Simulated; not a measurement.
Consider a crystal of Er3O in space group P4/mmm (No. 123), with Er on 1a and 2h; O on 1b.

Computed with DFT PBE, scalar-relativistic, plane waves, PAW, and for the lanthanide a 4f-in-core norm-conserving potential. Cutoff 770 eV, Γ-centred mesh, Gaussian smearing, no spin polarisation.

Formation energies are uncorrected and refer to the elements' standard structures at the same level (O₂ as a molecule).

**Question.** Predict the relaxed structure.

**Answer.**

Space group P4/mmm (No. 123). a = 3.165 Å, b = 3.165 Å, c = 8.516 Å, α = 90.00°, β = 90.00°, γ = 90.00°
| atom | site | symmetry | x | y | z |
| --- | --- | --- | --- | --- | --- |
| Er | 1a | 4/mmm | 0.0000 | 0.0000 | 0.0000 |
| Er | 2h | 4mm | 0.5000 | 0.5000 | 0.6796 |
| O | 1b | 4/mmm | 0.0000 | 0.0000 | 0.5000 |

Er on a site of symmetry 4/mmm is surrounded by 4 Er at 3.16 Å and 8 Er at 3.53 Å; Er on a site of symmetry 4mm has 4 O at 2.71 Å, 5 Er at 3.06–3.16 Å and 4 Er at 3.53 Å; O is surrounded by 8 Er at 2.71 Å and 4 O at 3.16 Å. Another local minimum with the same sites may exist.

**Question.** Where does its energy lie, and is it a metal?

**Answer.** The formation energy is −0.82 eV/atom. The gap on the 14×14×6 mesh of the 4-atom cell is 0 eV (a metal).

The last run used Gaussian smearing of 0.10 eV. An odd number of valence electrons (the lanthanide is held trivalent, its 4f shell in the core) allows no gap without spin; another valence of the lanthanide, a larger cell or a magnetic state could open one. The cell is a metal run without spin; a magnetic state may lie lower. A structure relaxed within its symmetry needn't be a true minimum. Another cell of Er3O relaxed alike, in P6_3/mcm, lies 0.57 eV/atom lower, so this cell isn't the stable form at this level.

The lanthanide is trivalent by construction, without f bands, f moments or other valences. The reference runs of the other elements, and any phases without the lanthanide, used 420 eV, which shifts energies against them by under 10 meV/atom. The lanthanide's reference is the lowest of its hcp, dhcp and fcc cells.

Wall time of the runs, where recorded: PBE single point (4 atoms), 7.5 s; PBE cell relaxation (4 runs, 4 to 8 atoms), 26 s to 4.7 min each. They ran on one thread of Arm Neoverse V1. Launch command: `dft run input.yaml --threads 1 --pin off --max-ram 2560MiB --backend cpu --events-out ev --progress --plain --runs-dir out`. This isn't a like-for-like benchmark. The hosts were shared, so the times are rough. The program was a development build.
